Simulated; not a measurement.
**Equation of state of platinum, diamond**

All numbers below come from DFT, revPBE, plane waves (420 eV) with PAW, scalar-relativistic. The PAW files were generated under PBE, with cores re-solved for the functional.

The cell is scaled uniformly from the relaxed one, with fractional coordinates and shape fixed. Energies are extrapolated to zero smearing, pressures are those at the given smearing. Magnetic state: spin not included.

```tsv
V (Å³/atom)	E − E₀ (meV/atom)	P (GPa)
21.630	146.4	18.98
22.613	57.8	10.98
23.597	12.3	4.81
24.580	0.0	0.04
25.563	13.4	-3.63
26.546	46.4	-6.45
27.529	94.4	-8.58
```

Question: Fit a third-order Birch-Murnaghan equation.

Answer: V₀ = 24.52 Å³/atom, B₀ = 105 GPa, B₀′ = 5.5.

Cost: 7 timed runs behind this (revPBE equation of state; inputs of 2 atoms) took 1.4 to 2.1 s of wall time each (median 1.5 s), on 2 threads of Arm Neoverse V1. The hosts were shared, so the times are rough. The program was a development build.
